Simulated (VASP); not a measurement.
# Ge: relaxed cell and band gap, by functional

Ge, Fd-3m (no. 227), 2 atoms in the cell.

| Functional | Volume (Å³/atom) | Change from the starting volume (fraction) | Gap, path and mesh (eV) | Time (s) |
|---|---|---|---|---|
| TPSS | 23.19 | 0.024 | 0.00 | 153 |
| revTPSS | 22.40 | -0.010 | 0.23 | 149 |
| MS0 | 22.64 | 0.000 | 0.49 | 94 |
| MS1 | 22.84 | 0.009 | 0.34 | 121 |

Limits: row 1: A zero gap at this level doesn't show that the crystal is a metal.

## Input of the first row

INCAR.step1:
```
  ALGO = Normal
  EDIFF = 1E-5
  ENCUT = 600
  GGA = PE
  GGA_COMPAT = F
  ISIF = 2
  ISMEAR = 0
  KPAR = 2
  LASPH = T
  LCHARG = F
  LREAL = F
  LWAVE = T
  NELM = 150
  PREC = Accurate
  SIGMA = 0.02
```

INCAR.step2:
```
  ALGO = Normal
  EDIFF = 1E-7
  EDIFFG = -0.005
  ENCUT = 600
  GGA_COMPAT = F
  IBRION = 2
  ISIF = 3
  ISMEAR = 0
  ISTART = 1
  KPAR = 2
  LASPH = T
  LCHARG = F
  LMIXTAU = T
  LREAL = F
  LWAVE = F
  METAGGA = TPSS
  NELM = 150
  NSW = 60
  PREC = Accurate
  SIGMA = 0.02
```

INCAR.step3, as INCAR.step2 but for:
```
- ISTART = 1
- NSW = 60
+ NSW = 40
```

INCAR.step4, as INCAR.step3 but for:
```
- EDIFFG = -0.005
- IBRION = 2
- ISIF = 3
- NSW = 40
+ ISIF = 2
+ NBANDS = 21
```

KPOINTS:
```
k-points
0
Gamma
  6 6 6
```

KPOINTS_OPT:
```
path GXWKGLUWLK,UX
8
line-mode
reciprocal
 0.0000000000  0.0000000000  0.0000000000  G
 0.5000000000  0.0000000000  0.5000000000  X

 0.5000000000  0.0000000000  0.5000000000  X
 0.5000000000  0.2500000000  0.7500000000  W

 0.5000000000  0.2500000000  0.7500000000  W
 0.3750000000  0.3750000000  0.7500000000  K

 0.3750000000  0.3750000000  0.7500000000  K
 0.0000000000  0.0000000000  0.0000000000  G

 0.0000000000  0.0000000000  0.0000000000  G
 0.5000000000  0.5000000000  0.5000000000  L

 0.5000000000  0.5000000000  0.5000000000  L
 0.6250000000  0.2500000000  0.6250000000  U

 0.6250000000  0.2500000000  0.6250000000  U
 0.5000000000  0.2500000000  0.7500000000  W

 0.5000000000  0.2500000000  0.7500000000  W
 0.5000000000  0.5000000000  0.5000000000  L

 0.5000000000  0.5000000000  0.5000000000  L
 0.3750000000  0.3750000000  0.7500000000  K

 0.6250000000  0.2500000000  0.6250000000  U
 0.5000000000  0.0000000000  0.5000000000  X
```

POSCAR.step1:
```
Ge
1.0
    0.0000000000      2.8289100000      2.8289100000
    2.8289100000      0.0000000000      2.8289100000
    2.8289100000      2.8289100000      0.0000000000
Ge
2
Direct
    0.7500000000      0.7500000000      0.7500000000
    0.5000000000      0.5000000000      0.5000000000
```

Commands (each step's output is kept before the next begins):
```
cat potpaw_PBE.64/Ge_d/POTCAR > POTCAR
cp INCAR.step1 INCAR
cp POSCAR.step1 POSCAR
mpirun -np 2 vasp_std > vasp.out
cp INCAR.step2 INCAR
mpirun -np 2 vasp_std > vasp.out
cp CONTCAR POSCAR
rm WAVECAR CHG
cp INCAR.step3 INCAR
mpirun -np 2 vasp_std > vasp.out
cp CONTCAR POSCAR
rm WAVECAR CHG
cp INCAR.step4 INCAR
mpirun -np 2 vasp_std > vasp.out
```

Changes of the last row against the first:
```
(steps 2 and 3 and 4)
- METAGGA = TPSS
+ METAGGA = MS1
```

VASP 6.6.1 took 153 s on 2 cores (Intel Xeon 6975P-C (Granite Rapids)), a shared host.
